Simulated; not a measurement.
**Calculated As-75 NMR of the central transition for InAs under strain**

Cell: a COD entry, relaxed with PBE at fixed cell and then changed (z compressed by 3 %, ions relaxed).

```
In As
1.0
     0.00000    3.02900    2.93813
     3.02900    0.00000    2.93813
     3.02900    3.02900    0.00000
In As
1 1
Direct
  0.00000 0.00000 0.00000
  0.25000 0.25000 0.25000
```

Atom numbers follow the list; atoms alike are taken as one site, whose name carries the number of the first.

Level of theory: DFT, PBE, plane waves and PAW, scalar-relativistic, 420 eV cutoff, Γ-centred 13×13×13 k-points, Fermi–Dirac smearing 0.05 eV.

As-75 has I = 3/2 and Q = 311.0 mb (Pyykkö 2018); at 7.05 T its Larmor frequency is ν₀ = 51.6 MHz. Only the quadrupole interaction is simulated: positions count from each site's isotropic chemical shift, and shift anisotropy, dipolar and J coupling are left out.

(1) What does the As-75 spectrum (static powder) show for each site?

Answers

(1) 

```tsv
site	first shell	C_Q (MHz)	η	P_Q (MHz)	δ_QIS (ppm)	breadth (kHz)
As	4 In at 2.60 Å	-5.47	0.00	5.47	-281	75.6
```

δ_QIS = −(ν_Q²/30ν₀²)[I(I+1) − 3/4](1 + η²/3) × 10⁶ ppm with ν_Q = 3|C_Q|/[2I(2I−1)]; it falls as 1/B₀² in ppm, and the breadth as 1/B₀ in kHz.

An axis of threefold or higher order runs through As, so V_zz lies along it and η is zero.

Without spin–orbit coupling (the program notes it for In) the gradients can shift by some per cent, and by up to a factor of two, as the program warns. With a gap of 0.13 eV under a smearing of 0.05 eV the band edges are partly filled, so small gradients can hang on the smearing and the k-mesh. At this changed cell the PBE pressure is 6 GPa.

The relaxation (1 step) took 16 s of wall time (15 s of CPU time) and 0.58 GiB at its peak, on 1 thread of Intel Xeon Platinum 8488C (Sapphire Rapids) (x86_64; 16 cores open to the job, memory cap 3.0 GiB, no GPU), a shared host with a load of 0.2 a core.
